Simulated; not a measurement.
# ZrS$_{3}$: relaxation

The command:

```bash
dft run input.yaml --threads 2 --pin off --max-ram 2560MiB --backend cpu --events-out ev --progress --plain --runs-dir out
```

The input file (plane waves):

```yaml
crystal:
  lattice:
    - [5.250698, 0.0, 0.0]
    - [0.0, 3.497377, 0.0]
    - [-1.241665, 0.0, 8.913912]
  atoms:
    - { symbol: S, position: [0.76355, 0.25, 0.55515] }
    - { symbol: S, position: [0.23645, 0.75, 0.44485] }
    - { symbol: S, position: [0.43267, 0.25, 0.16749] }
    - { symbol: S, position: [0.56733, 0.75, 0.83251] }
    - { symbol: S, position: [0.90477, 0.25, 0.16096] }
    - { symbol: S, position: [0.09523, 0.75, 0.83904] }
    - { symbol: Zr, position: [0.28825, 0.25, 0.66571] }
    - { symbol: Zr, position: [0.71175, 0.75, 0.33429] }
  symmetry: { tolerance: 0.0003 }
kpoints:
  mp_grid: { grid: [4, 5, 2], shift: [0, 0, 0] }
magnetization:
  spin_polarized: false
scf:
  occupations: { method: fermi_dirac }
  lower_state_search: "off"
hamiltonian:
  pseudopotentials: { kind: paw }
  xc: r2scan
basis:
  ecutwfc: 500
  fft_grid_basis: typed
relax:
  max_steps: 60
  cell: { p_target: 0.0 }
  f_tol: 0.03
output:
  forces: true
  stress: true
  eigenvalues: true
  bader: true
  populations: true
  elf: true
  write_potential: true
  volumetric_format: npy
  dos:
    e_range: [-12, 8]
    de: 0.05
    projected: { site_lists: { S: [S], Zr: [Zr] } }
checkpoint:
  read: saved_state
```

Origin of the cell: a known structure type with other elements, at an estimated volume, so it need not be a known compound.

The smearing width isn't typed, so it takes its default of 0.1 eV.

The saved state is a converged single point of the same cell.

Steps («new basis» is an SCF on plane waves selected anew at the same cell):

| step | ΔF (meV/atom) | max force component (eV/Å) | P (GPa) | volume (Å³) | SCF iterations | step was |
| --- | --- | --- | --- | --- | --- | --- |
| 1 | 0.0 | 1.591 | -3.78 | 163.69 | 6 | accepted |
| 2 | -99.7 | 1.559 | 0.84 | 163.82 | 7 | accepted |
| 3 | -54.2 | 4.944 | 8.38 | 168.01 | 8 | rejected |
| 4 | -163.9 | 0.800 | 1.71 | 165.80 | 10 | accepted |
| 5 | -184.3 | 0.281 | 0.71 | 169.64 | 6 | accepted |
| 6 | -186.9 | 0.193 | -0.41 | 173.95 | 6 | accepted |
| 7 | -187.1 | 0.078 | 0.16 | 173.48 | 6 | accepted |
| 8 | -187.2 | 0.027 | 0.13 | 171.90 | 6 | accepted |
| 9 | -187.5 | 0.014 | -0.02 | 173.87 | 6 | accepted |
| 10 | -187.8 | 0.014 | -0.02 | 173.87 | 7 | new basis |

Step 1, with forces in eV/Å:

```xyz
8
Lattice="5.251 0.000 0.000 0.000 3.497 0.000 -1.242 0.000 8.914" Properties=species:S:1:pos:R:3:forces:R:3 pbc="T T T" step=1
S     3.320    0.874    4.949    0.006    0.000   -0.050
S     0.689    2.623    3.965   -0.006    0.000    0.050
S     2.064    0.874    1.493    1.589    0.000    0.375
S     1.945    2.623    7.421   -1.589    0.000   -0.375
S     4.551    0.874    1.435   -1.591    0.000    0.504
S    -0.542    2.623    7.479    1.591    0.000   -0.504
Zr    0.687    0.874    5.934   -0.007    0.000    0.356
Zr    3.322    2.623    2.980    0.007    0.000   -0.356
```

Step 2, with forces in eV/Å:

```xyz
8
Lattice="5.016 0.000 0.008 0.000 3.668 0.000 -1.173 0.000 8.903" Properties=species:S:1:pos:R:3:forces:R:3 pbc="T T T" step=2
S     3.179    0.917    4.897   -0.026    0.000    0.126
S     0.664    2.751    4.014    0.026    0.000   -0.126
S     2.023    0.917    1.611    1.559    0.000   -0.497
S     1.819    2.751    7.299   -1.559    0.000    0.497
S     4.302    0.917    1.570   -1.559    0.000   -0.460
S    -0.459    2.751    7.341    1.559    0.000    0.460
Zr    0.665    0.917    5.909    0.015    0.000   -0.839
Zr    3.178    2.751    3.001   -0.015    0.000    0.839
```

Step 4, with forces in eV/Å:

```xyz
8
Lattice="5.064 0.000 -0.018 0.000 3.668 0.000 -1.228 0.000 8.930" Properties=species:S:1:pos:R:3:forces:R:3 pbc="T T T" step=4
S     3.184    0.917    4.937    0.004    0.000   -0.205
S     0.651    2.751    3.975   -0.004    0.000    0.205
S     2.107    0.917    1.583    0.782    0.000   -0.456
S     1.729    2.751    7.329   -0.782    0.000    0.456
S     4.241    0.917    1.561   -0.800    0.000   -0.432
S    -0.406    2.751    7.351    0.800    0.000    0.432
Zr    0.652    0.917    5.871   -0.002    0.000   -0.748
Zr    3.184    2.751    3.042    0.002    0.000    0.748
```

Step 5, with forces in eV/Å:

```xyz
8
Lattice="5.102 0.000 0.019 0.000 3.662 0.000 -1.175 0.000 9.076" Properties=species:S:1:pos:R:3:forces:R:3 pbc="T T T" step=5
S     3.238    0.915    5.035   -0.007    0.000   -0.050
S     0.689    2.746    4.059    0.007    0.000    0.050
S     2.207    0.915    1.613    0.213    0.000    0.020
S     1.721    2.746    7.481   -0.213    0.000   -0.020
S     4.282    0.915    1.602   -0.222    0.000    0.037
S    -0.355    2.746    7.492    0.222    0.000   -0.037
Zr    0.681    0.915    5.915    0.006    0.000    0.281
Zr    3.247    2.746    3.179   -0.006    0.000   -0.281
```

Step 6, with forces in eV/Å:

```xyz
8
Lattice="5.172 0.000 0.002 0.000 3.659 0.000 -1.219 0.000 9.190" Properties=species:S:1:pos:R:3:forces:R:3 pbc="T T T" step=6
S     3.270    0.915    5.074   -0.008    0.000   -0.034
S     0.683    2.744    4.119    0.008    0.000    0.034
S     2.234    0.915    1.633    0.025    0.000    0.011
S     1.719    2.744    7.559   -0.025    0.000   -0.011
S     4.303    0.915    1.626   -0.029    0.000    0.019
S    -0.350    2.744    7.567    0.029    0.000   -0.019
Zr    0.682    0.915    5.999    0.000    0.000   -0.193
Zr    3.271    2.744    3.194    0.000    0.000    0.193
```

Step 7, with forces in eV/Å:

```xyz
8
Lattice="5.199 0.000 0.008 0.000 3.650 0.000 -1.216 0.000 9.139" Properties=species:S:1:pos:R:3:forces:R:3 pbc="T T T" step=7
S     3.291    0.913    5.073    0.003    0.000   -0.078
S     0.692    2.738    4.074   -0.003    0.000    0.078
S     2.258    0.913    1.643    0.034    0.000   -0.026
S     1.725    2.738    7.503   -0.034    0.000    0.026
S     4.326    0.913    1.640   -0.030    0.000   -0.027
S    -0.343    2.738    7.507    0.030    0.000    0.027
Zr    0.689    0.913    5.937    0.006    0.000    0.078
Zr    3.294    2.738    3.209   -0.006    0.000   -0.078
```

Step 8, with forces in eV/Å:

```xyz
8
Lattice="5.197 0.000 0.003 0.000 3.647 0.000 -1.224 0.000 9.070" Properties=species:S:1:pos:R:3:forces:R:3 pbc="T T T" step=8
S     3.286    0.912    5.020   -0.001    0.000    0.024
S     0.687    2.735    4.052    0.001    0.000   -0.024
S     2.251    0.912    1.588   -0.002    0.000    0.027
S     1.722    2.735    7.484    0.002    0.000   -0.027
S     4.317    0.912    1.585    0.007    0.000    0.007
S    -0.344    2.735    7.488   -0.007    0.000   -0.007
Zr    0.686    0.912    5.916    0.003    0.000   -0.006
Zr    3.286    2.735    3.157   -0.003    0.000    0.006
```

Step 10, with forces in eV/Å:

```xyz
8
Lattice="5.190 0.000 0.006 0.000 3.653 0.000 -1.217 0.000 9.169" Properties=species:S:1:pos:R:3:forces:R:3 pbc="T T T" step=10
S     3.284    0.913    5.072   -0.002    0.000    0.004
S     0.689    2.740    4.103    0.002    0.000   -0.004
S     2.250    0.913    1.641   -0.012    0.000   -0.005
S     1.723    2.740    7.534    0.012    0.000    0.005
S     4.316    0.913    1.636    0.013    0.000   -0.001
S    -0.343    2.740    7.539   -0.013    0.000    0.001
Zr    0.687    0.913    5.968    0.000    0.000   -0.014
Zr    3.285    2.740    3.207    0.000    0.000    0.014
```

* Free energy lowered by: 187.8 meV/atom
* Volume change: 6.22 %
* Final pressure: -0.02 GPa
* Relaxation steps listed: 10
* Gap on the mesh: 1.51 eV

Caveats: the relaxation held the start's symmetry, so the end may be a saddle point.

It ran for 2.1 min on 2 threads of Arm Neoverse V2 (shared host), peak memory 0.84 GiB, from a saved density.
